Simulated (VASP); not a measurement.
## GeSe in VASP 6.6.1, single-point calculation

INCAR

```
SIGMA = 0.02
LWAVE = .FALSE.
EDIFF = 1E-7
LCHARG = .FALSE.
ISIF = 2
LREAL = .FALSE.
ADDGRID = .TRUE.
GGA = PE
ENCUT = 300
ISMEAR = -1
PREC = Accurate
IBRION = -1
NSW = 0
NBANDS = 17
LASPH = .TRUE.
NELM = 82
```

KPOINTS

```
KPOINTS created by Atomic Simulation Environment
0
Gamma
4 4 4
0 0 0
```

POSCAR

```
Ge Se
 1.0000000000000000
     0.0352723156000000    2.8180539752999998    2.8180539752999998
     2.8180539752999998    0.0352723156000000    2.8180539752999998
     2.8180539752999998    2.8180539752999998    0.0352723156000000
 Ge  Se
   1   1
Cartesian
  0.0000000000000000  0.0000000000000000  0.0000000000000000
  2.8356901331000004  2.8356901331000004  2.8356901331000004
```

The recommended PBE PAW datasets give the neutral cell 20 valence electrons.

Command

```
mpirun -np 1 vasp_std
```

OSZICAR

```
N       E                     dE             d eps       ncg     rms          rms(c)
DAV:   1     0.907540878488E+02    0.90754E+02   -0.78386E+03   498   0.173E+03
DAV:   2     0.111056444423E+01   -0.89644E+02   -0.85698E+02   484   0.324E+02
DAV:   3    -0.834460362742E+01   -0.94552E+01   -0.94161E+01   510   0.799E+01
DAV:   4    -0.852394057878E+01   -0.17934E+00   -0.17926E+00   527   0.112E+01
DAV:   5    -0.852586016958E+01   -0.19196E-02   -0.19195E-02   554   0.131E+00    0.358E+00
DAV:   6    -0.844457745051E+01    0.81283E-01   -0.21000E-01   663   0.307E+00    0.223E+00
DAV:   7    -0.844494549498E+01   -0.36804E-03   -0.37874E-02   528   0.922E-01    0.964E-01
DAV:   8    -0.844598127951E+01   -0.10358E-02   -0.43642E-03   590   0.691E-01    0.681E-02
DAV:   9    -0.844598310676E+01   -0.18272E-05   -0.57179E-04   650   0.261E-01    0.323E-02
DAV:  10    -0.844599410041E+01   -0.10994E-04   -0.72550E-05   558   0.554E-02    0.862E-03
DAV:  11    -0.844599522191E+01   -0.11215E-05   -0.11255E-05   609   0.390E-02    0.250E-03
DAV:  12    -0.844599512616E+01    0.95752E-07   -0.77100E-07   601   0.967E-03
   1 F= -.84459951E+01 E0= -.84452915E+01  d E =-.140724E-02
```

Standard output (part)

```
POSCAR found type information on POSCAR GeSe
 POSCAR found :  2 types and       2 ions
 LDA part: xc-table for (Slater+PW92), standard interpolation
 POSCAR, INCAR and KPOINTS ok, starting setup
 WAVECAR not read
 entering main loop
```

From OUTCAR

```
k-points           NKPTS =     13   k-points in BZ     NKDIM =     13   number of bands    NBANDS=     17

   NELECT =      20.0000    total number of electrons

   dimension x,y,z NGX =    24 NGY =   24 NGZ =   24
   dimension x,y,z NGXF=    48 NGYF=   48 NGZF=   48

  energy-cutoff  :      300.00
  volume of cell :       43.92
      direct lattice vectors                 reciprocal lattice vectors
     0.035272316  2.818053975  2.818053975    -0.180793802  0.178558861  0.178558861
     2.818053975  0.035272316  2.818053975     0.178558861 -0.180793802  0.178558861
     2.818053975  2.818053975  0.035272316     0.178558861  0.178558861 -0.180793802

 k-points in reciprocal lattice and weights: KPOINTS created by Atomic Simulation Env
   0.00000000  0.00000000  0.00000000       0.016
   0.25000000  0.00000000  0.00000000       0.094
   0.50000000  0.00000000  0.00000000       0.047
   0.25000000  0.25000000  0.00000000       0.094
   0.50000000  0.25000000  0.00000000       0.188
  -0.25000000  0.25000000  0.00000000       0.094
   0.50000000  0.50000000  0.00000000       0.047
   0.25000000  0.25000000  0.25000000       0.031
   ...

 E-fermi :   5.4431

 k-point     1 :       0.0000    0.0000    0.0000
  band No.  band energies     occupation
      1     -19.8683      2.00000
      2     -19.8683      2.00000
      3     -19.8683      2.00000
      4     -19.8599      2.00000
      5     -19.8599      2.00000
      6      -9.6801      2.00000
      7      -0.1406      2.00000
      8       2.8328      2.00000
      9       3.0353      2.00000
     10       3.0353      2.00000
     11       9.4130      0.00000
     12       9.4130      0.00000
     13       9.4749      0.00000
     14      11.1201      0.00000
     15      11.3998      0.00000
     16      11.3998      0.00000
     17      13.7052      0.00000

 k-point     2 :       0.2500    0.0000    0.0000
  band No.  band energies     occupation
      1     -19.8696      2.00000
      2     -19.8693      2.00000
      3     -19.8649      2.00000
      4     -19.8591      2.00000
      5     -19.8561      2.00000
      6      -9.0827      2.00000
      7      -2.3227      2.00000
      8       2.9352      2.00000
      9       3.0709      2.00000
     10       4.2039      2.00000
     11       7.2535      0.00000
     12       7.3191      0.00000
     13       7.3837      0.00000
     14      11.8556      0.00000
     15      12.7391      0.00000
     16      13.0195      0.00000
     17      17.4535      0.00000

 k-point     3 :       0.5000    0.0000    0.0000
  band No.  band energies     occupation
      1     -19.8712      2.00000
      2     -19.8711      2.00000
      3     -19.8620      2.00000
      4     -19.8588      2.00000
      5     -19.8526      2.00000
      6      -8.1707      2.00000
      7      -4.2302      2.00000
      8       3.1467      2.00000
      9       3.2214      2.00000
     10       5.2974      1.99863
     11       5.4676      0.45274
     12       5.8722      0.00000
     13       5.9629      0.00000
     14      14.7541      0.00000
     15      16.0980      0.00000
     16      16.7587      0.00000
     17      16.9822      0.00000

 ...

  Total        0.0829882      0.0829882      0.0829882      0.0225855      0.0225855      0.0225855
  in kB        3.0274698      3.0274698      3.0274698      0.8239354      0.8239354      0.8239354
  external PRESSURE =       3.0274698 kB  Pullay stress =       0.0000000 kB

 POSITION                                       TOTAL-FORCE (eV/Angst)
 -----------------------------------------------------------------------------------
      0.00000      0.00000      0.00000        -0.000000      0.000000     -0.000000
      2.83569      2.83569      2.83569         0.000000     -0.000000      0.000000
 -----------------------------------------------------------------------------------
    total drift:                                0.000000     -0.000000     -0.000000

  FREE ENERGIE OF THE ION-ELECTRON SYSTEM (eV)
  ---------------------------------------------------
  free  energy   TOTEN  =        -8.4459951262 eV

  energy  without entropy=       -8.4445878815  energy(sigma->0) =       -8.44529150
```

It converged. Results: gap between bands v and c on the k mesh 0.01 eV; least direct gap on the k mesh 0.17 eV; pressure 0.3 GPa. Band v is the last that the valence electrons fill when counted band by band, and c is the next.

These settings aren't sound, so the numbers aren't properties of the crystal.

On sound settings PBE gives a gap of 0.01 eV on its mesh and a pressure of 2.1 GPa for the intended cell.

The run took about 8.1 s on one core of a shared host (Intel Xeon Platinum 8488C) and held 0.18 GiB at most.
